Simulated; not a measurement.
Computed with an electronic-structure code, DFT PBE, scalar-relativistic, plane waves, PAW. All cells share a 420 eV cutoff and Γ-centred k meshes spaced at most about 0.3 Å⁻¹ (about 0.25 or finer for metals, 2π included). No spin polarisation in the final relaxations.

Temperature and zero-point effects are left out. All come from trial cells, and lower structures may exist.

Question: Order these relaxed structures of MoW2 by energy, lowest first, with the energy over the lowest of them.
A.

```xyz
3
Lattice="-1.3362 2.2970 4.0035 1.3362 -2.2970 4.0035 1.3362 2.2970 -4.0035" Properties=species:S:1:pos:R:3 pbc="T T T"
Mo    0.0000    0.0000    0.0000
W     0.0000    0.0000    5.3483
W     0.0000    0.0000    2.6586
```

B.

```xyz
3
Lattice="4.4912 0.0000 0.0000 -2.2456 3.8895 0.0000 0.0000 0.0000 2.7510" Properties=species:S:1:pos:R:3 pbc="T T T"
Mo    0.0000    0.0000    0.0000
W     2.2456    1.2965    0.9115
W     0.0000    2.5930    1.8394
```

Answer: B (0 meV/atom), A (369 meV/atom). Forms: B Mo and W ordered on bcc sites, P-3m1; A Mo and W ordered on fcc sites, Immm. Counting all near atoms (those within 1.25 times the shortest distance at each site; a plus sign parts nearer from farther groups): B has Mo 8+6, W 8+6; A has Mo 4+8, W 4+8.

These runs have no spin–orbit coupling, which can matter for W. Cells relaxed within their symmetry can be saddle points. The P-3m1 cell of MoW2 came from shaking the Immm one. Some structure types and database cells were kept out of the candidates from the start, so a known form may be missing.

Timing: of two of the runs behind this (PBE cell relaxation; inputs of 3 atoms), the shorter took 32 s of wall time and the longer 2.8 min, on 4 threads of Intel Xeon at 2.7 GHz. Launch command: `dft run input.yaml --threads 4 --pin off --max-ram 8192MiB --backend cpu --events-out ev --progress --plain --runs-dir out`. The hosts were shared, and the program was a development build.
